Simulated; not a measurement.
A single-point calculation of HfTe2, CdI2 type with a plane-wave code, at the level LDA. The geometry is the r2SCAN+rVV10 minimum.

Input (YAML):
```yaml
crystal:
  lattice:
    - [3.974306544, 0.0, 0.0]
    - [-1.987153272, 3.4418504295, 0.0]
    - [0.0, 0.0, 6.7600781305]
  atoms:
    - { symbol: Hf, position: [0.0, 0.0, 0.0] }
    - { symbol: Te, position: [0.3333333333, 0.6666666667, 0.2580955091] }
    - { symbol: Te, position: [0.6666666667, 0.3333333333, 0.7419044909] }
kpoints:
  mp_grid: { grid: [12, 12, 4] }
  band_path:
    path:
      - [0.0, 0.0, 0.0]
      - [0.5, 0.0, 0.0]
      - [0.3333333333, 0.3333333333, 0.0]
      - [0.0, 0.0, 0.5]
      - [0.5, 0.0, 0.5]
      - [0.3333333333, 0.3333333333, 0.5]
    npoints: 1
hamiltonian:
  xc: lda
scf:
  occupations: { method: fermi_dirac, width: 0.02 }
  n_extra_bands: 4
output:
  forces: true
  stress: true
  eigenvalues: true
```

Output, abridged:
```
scf.n_extra_bands = 4 over 29 filled bands (N_el = 58.0): the run solves 33 bands
Pseudopotential: Hf, paw, valence charge 26, recommended cutoff 420 eV (normal)
Pseudopotential: Te, paw, valence charge 16, recommended cutoff 420 eV (normal)
Functional definition: SPW92
  exchange = slater_x
  correlation = pw_c
Crystal: 3 atoms, lattice volume = 92.471 Å³
Basis set: ecut = 420 eV, 1823 PW (Γ)
Symmetry: 12 space group operations
Space group: P-3m1 (ITA 164)
k-points: 69 of 576
preconditioner: auto → LDOS  [metal: Δε(μ)=0.022 eV  σ=0.020 eV  ℏωp=21.2 eV  β→1.0]
SCF converged after 7 iterations
Free energy (F): -29133.606358 eV
Internal energy: -29133.605020 eV  (E = F + TS)
E sigma→0 (E₀):  -29133.605689 eV
Entropy (-TS):   -0.001337 eV (-0.446 meV/atom)
Fermi energy:    10.611985 eV
--- Forces (eV/Å), atoms counted from 1 ---
  atom   1  Hf      0.00000      0.00000      0.00000
  atom   2  Te      0.00000      0.00000    -0.21276
  atom   3  Te      0.00000      0.00000      0.21276
--- Stress (GPa, compression-positive) ---
       -3.728316       0.000000       0.000000
        0.000000      -3.728316       0.000000
        0.000000       0.000000      -2.970526
  P = ⅓ Tr σ = -3.4757 GPa (-34.757 kbar)
--- Band table (eV; the first three rows and the last of 69) ---
  k-point 0: bands = […, 5.4366, 8.4275, 8.4275, 10.6961, 10.9848, 10.9848, 11.3939, 11.4570, 11.4570, 14.4810]
  k-point 1: bands = […, 5.9503, 8.4571, 8.4571, 9.4164, 10.8716, 10.8716, 11.4461, 11.4461, 11.8099, 14.7154]
  k-point 2: bands = […, 6.8049, 8.1842, 8.4883, 8.4883, 10.7640, 10.7640, 11.4344, 11.4344, 11.9211, 14.9710]
  k-point 68: bands = […, 6.4949, 6.7335, 6.7335, 7.7490, 8.6528, 8.6528, 12.0584, 12.3210, 12.3210, 14.9670]
```

The rows of the band table are 0: (0, 0, 0) = Γ, 1: (0, 0, 1/4), 2: (0, 0, -1/2) = A, 68: (1/3, 1/3, -1/2) = H.

bands.tsv, columns around the gap (it counts bands from 0):
```tsv
# k_distance	band_24	band_25	band_26	band_27	band_28	band_29	band_30	band_31	band_32
# fermi_ev = 10.611985
# [0, 0, 0] at k_distance = 0.000000
# [0.5, 0, 0] at k_distance = 0.912763
# [0.3333333333, 0.3333333333, 0] at k_distance = 1.439746
# [0, 0, 0.5] at k_distance = 2.591623
# [0.5, 0, 0.5] at k_distance = 3.504385
# [0.3333333333, 0.3333333333, 0.5] at k_distance = 4.031369
# levels_relative_to = fermi_ev
0.000	-2.185	-2.185	0.084	0.373	0.373	0.782	0.845	0.845	3.869
0.913	-3.375	-2.682	-2.511	-2.160	-1.322	0.058	2.289	2.307	3.335
1.440	-3.642	-3.642	-2.422	-2.422	-2.193	1.328	2.321	2.321	3.451
2.592	-2.428	-2.124	-2.124	0.152	0.152	0.822	0.822	1.309	4.359
3.504	-4.061	-2.608	-2.375	-1.160	-0.940	-0.157	2.287	2.316	3.760
4.031	-3.879	-3.879	-2.863	-1.959	-1.959	1.446	1.709	1.709	4.355
```
In order the rows are Γ, M, K, A, L, H.

LDA gives no gap: the lowest nominally empty band dips 0.53 eV below the top of the last filled one (its bottom at L, the top at Γ), so the cell is a metal or semimetal at this level. The gap is the least over the mesh and the extra points. With the atoms held, the mean pressure is -3.48 GPa (compression positive). The largest force is 0.21 eV/Å.

(Simulation; spin polarisation is off.)

No spin-orbit coupling is included; it can move band edges with weight on the heavy atoms by tenths of an eV.

Timing: 4 timed runs behind this (inputs of 3 atoms) needed 6.3 to 81 s of wall time each, on 2 threads (processor not recorded). Among them: LDA single point, 6.3 s; r2SCAN+rVV10 relaxation, 81 s. The times give a sense of scale, and aren't a controlled comparison. The program was a development build.
